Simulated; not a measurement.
Theory: DFT PBE, scalar-relativistic, plane waves, PAW. Settings: cutoff 420 eV, Γ-centred meshes spaced at most about 0.3 Å⁻¹, and about 0.25 Å⁻¹ or finer for metals (2π included), Gaussian smearing. No spin polarisation.

All energies are static (0 K, no zero-point motion).

Task: Order these relaxed structures of Hf₂C₅ by energy, lowest first, with the energy over the lowest of them.
1.

```
CELL_PARAMETERS angstrom
4.18553 0.00000 0.00000
0.00000 4.97308 0.00000
0.00000 0.00000 7.26067
ATOMIC_POSITIONS crystal
Hf 0.00000 0.00000 0.69614
Hf 0.00000 0.00000 0.30386
Hf 0.50000 0.50000 0.68356
Hf 0.50000 0.50000 0.31644
C 0.50000 0.00000 0.50000
C 0.66975 0.50000 0.00000
C 0.83170 0.75101 0.00000
C 0.66729 0.00000 0.00000
C 0.83170 0.24899 0.00000
C 0.33271 0.00000 0.00000
C 0.16830 0.75101 0.00000
C 0.33026 0.50000 0.00000
C 0.16830 0.24899 0.00000
C 0.00000 0.50000 0.50000
```

2.

```
CELL_PARAMETERS angstrom
3.44762 -3.40485 0.00000
3.44762 3.40485 0.00000
-1.06636 0.00000 3.16580
ATOMIC_POSITIONS crystal
Hf 0.25070 0.25070 0.74003
Hf 0.74930 0.74930 0.25997
C 0.00000 0.00000 0.00000
C 0.76267 0.37304 0.68934
C 0.62696 0.23733 0.31066
C 0.23733 0.62696 0.31066
C 0.37304 0.76267 0.68934
```

3.

```
CELL_PARAMETERS angstrom
2.41709 -2.33446 0.00000
2.41709 2.33446 0.00000
-1.34124 0.00000 7.42274
ATOMIC_POSITIONS crystal
Hf 0.16885 0.40317 0.14470
Hf 0.59683 0.83115 0.85530
C 0.11033 0.34377 0.84944
C 0.65623 0.88967 0.15056
C 0.80816 0.09489 0.32363
C 0.90511 0.19184 0.67637
C 0.86348 0.13652 0.50000
```

Result: 3 (0 meV/atom), 1 (324 meV/atom), 2 (416 meV/atom). Forms: cell 3 C2; cell 1 Pmmm; cell 2 C2/m. Counting C atoms around Hf (those within 1.25 times the shortest such distance or 1.15 times the sum of covalent radii, 1.27 where that leaves under three; a plus sign parts nearer from farther groups; a slash parts the counts of unlike sites): cell 3 has Hf 8; cell 1 has Hf 4+6/8+2; cell 2 has Hf 10. Cell 3 holds C–C units of three or more atoms (shortest 1.31 Å); cell 1 holds C–C nets (shortest 1.40 Å); cell 2 holds C–C pairs (shortest 1.31 Å). All come from invented guesses. Even the lowest of the cells shown lies +0.04 eV/atom against the elements.

Spin–orbit coupling, which can matter for Hf, is left out. Cells relaxed within their symmetry can be saddle points. Some candidate types were left out of the draw beforehand, so a known form may be missing.
